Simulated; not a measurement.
# SrPb3: stress in a strained cell

Aim: deform SrPb3 (equal xx and yy strain of -2 %) and compute stress, forces and field gradients with LAPW, PAW and all-electron datasets made for the crystal.

Program: an electronic-structure code. Level of theory: DFT LDA, scalar-relativistic. These are calculated values, not measurements.

## (1) Starting point

Symmetry: P4/mmm, No. 123, tetragonal system. The conventional cell has a = 4.955 Å, b = 4.955 Å, c = 5.025 Å, α = 90.00°, β = 90.00°, γ = 90.00°. Around Sr (site symmetry 4/mmm) lie 12 Pb at 3.50 to 3.53 Å. Pb (site symmetry 4/mmm) has 4 Sr at 3.50 Å and 8 Pb at 3.53 Å in its first shell of neighbours. Pb (site symmetry mmm) is surrounded by 8 Pb at 3.50 to 3.53 Å and 4 Sr at 3.53 Å.

As a file:

```xyz
4
Lattice="4.9550 0.0000 0.0000 0.0000 4.9550 0.0000 0.0000 0.0000 5.0250" Properties=species:S:1:pos:R:3 pbc="T T T"
Sr    0.0000    0.0000    0.0000
Pb    2.4775    2.4775    0.0000
Pb    0.0000    2.4775    2.5125
Pb    2.4775    0.0000    2.5125
```

Atoms are numbered in the order of the input: Sr1, Pb2, Pb3, Pb4.

## (2) After the deformation

Space group P4/mmm before, P4/mmm after.

## (3) LAPW, all electrons

File input.yaml:

```yaml
crystal:
  lattice:
    - [4.8559, 0.0, 0.0]
    - [0.0, 4.8559, 0.0]
    - [0.0, 0.0, 5.025]
  atoms:
    - { symbol: Sr, position: [0.0, 0.0, 0.0] }
    - { symbol: Pb, position: [0.5, 0.5, 0.0] }
    - { symbol: Pb, position: [0.0, 0.5, 0.5] }
    - { symbol: Pb, position: [0.5, 0.0, 0.5] }
kpoints:
  mp_grid: { grid: [7, 7, 7] }
  band_path:
    path:
      - [0.0, 0.0, 0.0]
      - [0.0, 0.5, 0.0]
      - [0.5, 0.5, 0.0]
      - [0.0, 0.0, 0.0]
      - [0.0, 0.0, 0.5]
      - [0.0, 0.5, 0.5]
      - [0.5, 0.5, 0.5]
      - [0.0, 0.0, 0.5]
      - [0.0, 0.5, 0.0]
    npoints: 5
scf:
  occupations: { method: fermi_dirac, width: 0.03 }
hamiltonian:
  xc: lda
  pseudopotentials: { kind: all_electron, lapw: { basis_error: 0.001 } }
output:
  forces: true
  stress: true
  eigenvalues: true
```

On the command line:

```
$ dft run input.yaml --threads 1 --pin off --max-ram 4096MiB --backend cpu --events-out ev --progress --plain --runs-dir out
```

## (4) PAW on the default files

File input.yaml:

```yaml
crystal:
  lattice:
    - [4.8559, 0.0, 0.0]
    - [0.0, 4.8559, 0.0]
    - [0.0, 0.0, 5.025]
  atoms:
    - { symbol: Sr, position: [0.0, 0.0, 0.0] }
    - { symbol: Pb, position: [0.5, 0.5, 0.0] }
    - { symbol: Pb, position: [0.0, 0.5, 0.5] }
    - { symbol: Pb, position: [0.5, 0.0, 0.5] }
kpoints:
  mp_grid: { grid: [7, 7, 7] }
scf:
  occupations: { method: fermi_dirac, width: 0.03 }
hamiltonian:
  xc: lda
  pseudopotentials: { kind: paw }
output:
  forces: true
  stress: true
  eigenvalues: true
  efg: { contact_densities: true }
```

## (5) All-electron PAW on datasets made for the crystal

Changes to input.yaml since step 4:

```diff
@@ -16,3 +16,3 @@
   xc: lda
-  pseudopotentials: { kind: paw }
+  pseudopotentials: { kind: all_electron, datasets: crystal }
 output:
```

(Steps that only read results are left out.)

What does the calculation give? Wanted: pressure; largest shear or deviatoric stress.

The runs gave:

| quantity | value |
| --- | --- |
| pressure | LAPW -0.95, PAW -0.95, crystal datasets -0.95 GPa |
| largest shear or deviatoric stress (LAPW) | 0.68 GPa |

The largest part of the stress beyond the pressure is 0.68 GPa in size, in the zz component; the atoms are carried along and not relaxed. No run of the undeformed cell stands beside it, so pressure and stress hold what the given cell had before the change, as far as its symmetry allows. PAW: stress within 0.01 GPa of LAPW. Crystal datasets: stress within 0.01 GPa of LAPW. Spin-orbit coupling is left out, though the cell holds Pb; in elements this heavy it can shift bands and gaps by tenths of an eV.

Timing: 3 timed runs behind this (inputs of 4 atoms) took 6.3 to 43 s of wall time each, on one thread of Intel Xeon 6975P-C (Granite Rapids). The hosts were shared, and the program was a development build.
